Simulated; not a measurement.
## Energy ranking of Zr2BN3 structures

Theory: DFT PBE, scalar-relativistic, plane waves, PAW. Settings: cutoff 420 eV, Γ-centred meshes spaced at most about 0.3 Å⁻¹, and about 0.25 Å⁻¹ or finer for metals (2π included), Gaussian smearing. No spin polarisation.

The zero of energy is the elements' standard structures at the same level (N₂ as a molecule); no fitted shifts are applied.

These are static total energies at zero pressure. The comparison covers the computed candidates alone. No dispersion correction is applied, so the spacing and binding between layers, chains or molecules are poorly described (P4mm), and this can change margins and order among such cells. Kohn–Sham gaps at this level usually fall short of measured ones.

Invented guesses were relaxed alike, and ends that match in structure were merged. ΔE counts from the first row. Coordination counts N atoms around B and Zr (those within 1.25 times the shortest such distance or 1.15 times the sum of covalent radii; a plus sign parts nearer from farther groups; the shortest distance is added where it is long for a bond; a slash parts the counts of unlike sites). The ends were matched against large subsets of the Crystallography Open Database and the Materials Project, so a missing match doesn't prove that a structure is unreported.

| # | reached from | type and space group | atoms | Å³/atom | coordination | ΔE (meV/atom) | gap on mesh (eV) | in databases |
| --- | --- | --- | --- | --- | --- | --- | --- | --- |
| 1 | a relaxed cell, shaken at random and relaxed again | Amm2 (No. 38) | 6 | 10.9 | Zr 6/7, B 3 | 0 | 0.00 | no match |
| 2 | Zr2CuSb3 type (P-4m2) | P-4m2 (No. 115) | 6 | 10.6 | Zr 7, B 4 from 2.2 Å | 634 | 0.00 | no match |
| 3 | Mg2ZnO3 type (P-3m1) | P-3m1 (No. 164) | 6 | 10.2 | Zr 6, B 6 from 2.0 Å | 698 | 0.00 | no match |
| 4 | random cell | I4/mmm (No. 139) | 6 | 15.2 | Zr 5, B 4+8 from 2.8 Å | 892 | 0.39 | no match |
| 5 | EuB2Rh3 type (P6/mmm) | P6/mmm (No. 191) | 6 | 13.6 | Zr 6, B 12 from 3.2 Å | 956 | 0.00 | no match |
| 6 | random cell | P4mm (No. 99) | 6 | 31.9 | Zr 2, B 4 from 3.3 Å | 1183 | 0.00 | no match |

The lowest: Space group Amm2 (No. 38), orthorhombic, a = 3.306 Å, b = 3.016 Å, c = 13.160 Å. Zr on its first site has 6 N at 2.21–2.28 Å and 2 Zr at 3.02 Å; Zr on its second site has 7 N at 2.26–2.41 Å, 4 B at 2.53 Å and 2 Zr at 3.02 Å; B is surrounded by 3 N at 1.53–1.61 Å and 4 Zr at 2.53 Å; around N on its first site lie 2 B at 1.61 Å and 3 Zr at 2.28–2.41 Å; N on its second site is surrounded by 1 B at 1.53 Å and 5 Zr at 2.21–2.26 Å; 1 more site not described. Its energy over the elements is −1.17 eV/atom. It lies below the elements, which doesn't yet make it stable against other compounds or structures. An observed structure of this formula, if there is one, may be missing.

```cif
data_structure
_symmetry_space_group_name_H-M 'Amm2'
_symmetry_Int_Tables_number 38
_cell_length_a 3.3062
_cell_length_b 3.0156
_cell_length_c 13.1598
_cell_angle_alpha 90.000
_cell_angle_beta 90.000
_cell_angle_gamma 90.000
_cell_volume 131.21
loop_
_atom_site_label
_atom_site_type_symbol
_atom_site_symmetry_multiplicity
_atom_site_Wyckoff_symbol
_atom_site_fract_x
_atom_site_fract_y
_atom_site_fract_z
_atom_site_occupancy
Zr1 Zr 2 b 0.50000 0.00000 0.49383 1
Zr2 Zr 2 a 0.00000 0.50000 0.29990 1
B1 B 2 b 0.50000 0.00000 0.20995 1
N1 N 2 b 0.50000 0.50000 0.16674 1
N2 N 2 b 0.50000 0.00000 0.32588 1
N3 N 2 a 0.00000 0.50000 0.47881 1
```

The second: Space group P-4m2 (No. 115), tetragonal, a = 3.065 Å, c = 6.764 Å. Zr is surrounded by 5 N at 2.21–2.32 Å, 2 B at 2.51 Å, 2 N at 2.51 Å and 4 Zr at 3.07 Å; B has 4 N at 2.17 Å and 4 Zr at 2.51 Å; N on a site of symmetry -4m2 is surrounded by 4 B at 2.17 Å and 4 Zr at 2.51 Å; N on a site of symmetry 2mm is surrounded by 5 Zr at 2.21–2.32 Å. Counting N atoms around B and Zr, the first has Zr 6/7, B 3 and the second has Zr 7, B 4 from 2.2 Å. Shaken at random and relaxed again, row 2 falls into row 1, 0.63 eV/atom lower, so it is a saddle point or a shallow minimum. Cells without such a test can be saddle points. Some candidate types were left out of the draw beforehand, so a known form may be missing.
